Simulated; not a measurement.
**Si, bcc: geometry optimisation**

The calculation used DFT, BLYP, plane waves (420 eV) with PAW, scalar-relativistic. The PAW files were generated under PBE, with cores re-solved for the functional.

k-point mesh 14×14×14, Fermi-Dirac smearing 0.1 eV, no spin polarisation. Cell and atoms relax.

Starting structure:

```yaml
crystal:
  lattice:
    - [-1.5541499093, 1.5541499093, 1.5541499093]
    - [1.5541499093, -1.5541499093, 1.5541499093]
    - [1.5541499093, 1.5541499093, -1.5541499093]
  atoms:
    - { symbol: Si, position: [0.0, 0.0, 0.0] }
hamiltonian:
  xc: blyp
  pseudopotentials:
    kind: paw
    paw:
      Si: "pseudopotentials/Si.paw"
basis:
  ecutwfc: 420
  fft_grid_basis: typed
kpoints:
  mp_grid: { grid: [14, 14, 14], shift: [0, 0, 0] }
magnetization:
  spin_polarized: false
scf:
  occupations: { method: fermi_dirac, width: 0.1 }
relax:
  max_steps: 60
  f_tol: 0.01
  cell: {}
```

Task: What cell does the relaxation end in?

Result: Im-3m with a = 3.204 Å; 16.44 Å³ per atom against 15.02 at the start (9.5 %).

Task: How much energy does the relaxation gain?

Result: 26.0 meV per atom.

Path of the relaxation (the plane waves are chosen anew near the end, which can shift the energy a little):

```
step  E − E(final) (meV/atom)  V (Å³/atom)  P (GPa)  max force (eV/Å)
   0                    25.95       15.015     6.38             0.000
   1                     3.29       15.932     1.88             0.000
   2                     0.60       16.350     0.28             0.000
   3                     0.55       16.427     0.00             0.000
   4                     0.00       16.427     0.05             0.000
   5                     0.00       16.442     0.00             0.000
   6                     0.00       16.442     0.00             0.000
```

Timing: the BLYP relaxation behind this took 2.8 s of wall time on 2 threads of AMD EPYC 7R43 (Zen 3). The host was shared with other jobs. The program was a development build.
